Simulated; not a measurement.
input.yaml

```yaml
crystal:
  lattice:
    - [2.6686476585, 0.0, 0.0]
    - [0.0, 2.6686476585, 0.0]
    - [0.0, 0.0, 2.6686476585]
  atoms:
    - { symbol: Ge, position: [0.0, 0.0, 0.0] }
hamiltonian:
  xc: pbesol
  pseudopotentials:
    kind: paw
    paw:
      Ge: "pseudopotentials/Ge.paw"
basis:
  ecutwfc: 420
  fft_grid_basis: typed
kpoints:
  mp_grid: { grid: [19, 19, 19], shift: [0, 0, 0] }
magnetization:
  spin_polarized: false
scf:
  occupations: { method: fermi_dirac, width: 0.1 }
```

and its output:

```
Warning: the record states the generating functional pbe (its physics header spells it `PBE`), which answers neither for hamiltonian.xc's functional nor for the pbesol family's — results may be inconsistent (PPs are generated against a specific XC)
Engine: dft, aarch64-unknown-linux-gnu
Pseudopotentials: kind: paw
Pseudopotential: Ge, paw, valence charge 14, recommended cutoff 420 eV (normal) 
Functional definition: PBEsol
  exchange = pbesol_x
  correlation = pbesol_c
Crystal: 1 atoms, lattice volume = 19.005 Å³
Basis set: ecut = 420 eV, 365 PW (Γ)
Bands: 11, of which v1, the nominal top of the filled ones, is band 7 counted from 1 (6 counted from 0)
Symmetry: 48 space group operations
Space group: Pm-3m (ITA 221), of the structure as read, at distance tolerance 2.7e-5 Å
k-points: 220 of 6859
Non-local potential: Ge, projectors of the file, l = 0: 2, l = 1: 2, l = 2: 3, l = 3: 1
PAW form: soft (Blöchl's): semilocal exchange-correlation on the pseudo side does not see the compensation charge
PAW frozen core: Ge, regenerated for the run's functional, and the local potential with it (the file was generated under x = pbe(κ = 0.804, μ = 0.2195149727645171), c = pbe(β = 0.06672455060314922))
PAW one-centre angular grid: Ge, 590 points (default); XC on 64 Gauss nodes
Initial density: superposition of atomic densities (neutral atoms: chi_scale 0, normalization atom), corrected by the library's trained network
Initial wavefunctions: pseudopotential atomic-orbital guess
Functional: x = pbesol(κ = 0.804, μ = 0.12345679012345678), c = pbesol(β = 0.046)
SCF iter   1: F=—  HF=-4253.316408 eV  |F-HF|=—  |Δ(HF+E_count)|=         —  Δρ=2.50e-3  dr2=7.41e-4  ethr=1.77e-3  ⟨swp⟩=5.1  Hψ=13962  notcnv=0
SCF iter   2: F=—  HF=-4253.316017 eV  |F-HF|=—  |Δ(HF+E_count)|=   3.91e-4  Δρ=1.40e-3  dr2=3.07e-4  ethr=5.29e-6  ⟨swp⟩=2.6  Hψ=5666  notcnv=0
SCF iter   3: F=—  HF=-4253.316039 eV  |F-HF|=—  |Δ(HF+E_count)|=   2.20e-5  Δρ=3.85e-4  dr2=2.24e-5  ethr=2.19e-6  ⟨swp⟩=1.0  Hψ=2409  notcnv=0
SCF iter   4: F=—  HF=-4253.316043 eV  |F-HF|=—  |Δ(HF+E_count)|=   4.19e-6  Δρ=2.26e-5  dr2=4.35e-8  ethr=1.60e-7  ⟨swp⟩=1.8  Hψ=2641  notcnv=0
iter 5 did not close the SCF: its close was put off for the readings that it lacked (scf_convergence_deferred on its scf_iter line)
SCF iter   5: F=-4253.316043 eV  HF=-4253.316043 eV  |F-HF|=6.74e-9  |Δ(HF+E_count)|=   8.79e-8  Δρ=7.16e-6  dr2=3.88e-9  ethr=3.11e-10  ⟨swp⟩=2.0  Hψ=3977  notcnv=0
SCF iter   6: F=-4253.316043 eV  HF=-4253.316043 eV  |F-HF|=2.16e-10  |Δ(HF+E_count)|=   2.74e-9  Δρ=1.04e-6  dr2=1.30e-10  ethr=2.77e-11  ⟨swp⟩=1.0  Hψ=7239  notcnv=0
SCF 1 converged in 6 iterations: F = -4253.316043 eV  dr2 = 1.30e-10
SCF converged after 6 iterations
Free energy (F): -4253.316043 eV
Harris-Foulkes:  -4253.316043 eV  (|F-HF|=2.16e-10)
Internal energy: -4253.300183 eV  (E = F + TS)
E sigma→0 (E₀):  -4253.308113 eV
Entropy (-TS):   -0.015860 eV (-15.860 meV/atom)
Fermi energy:    10.510870 eV
--- Per-component energies (eV) ---
  E_band       = -118.630523
  E_kinetic    = 111.171118
  E_local      = -2188.474697  (includes V_loc(G=0)·N_el)
  E_nonlocal   = 418.275054
  E_hartree    = 957.501541
  E_xc         = -75.201268
  E_vxc        = -64.976830  (∫ρ·V_xc dr)
  E_paw        = -1977.143888  (= ΣΔE_a)
  E_vpaw       = -309.629276  (= ΣTr[D̂ρ^β])
  E_aug_tail   = 0.000316  (compensation charges beyond the density's cutoff)
  E_ewald      = -1500.346295
  E_core_change = 0.917936  (= ΣΔE_core)
  E_smearing   = -0.015860  (= −TS)
  E_closure    = -0.000000  (closes the sum)
  Σ components = -4253.316043   (vs F -4253.316043, Δ=0.00e0)
```

Timing: the run behind this took 0.98 s on 2 threads of Arm Neoverse V2. The host was shared, and the program was a development build.
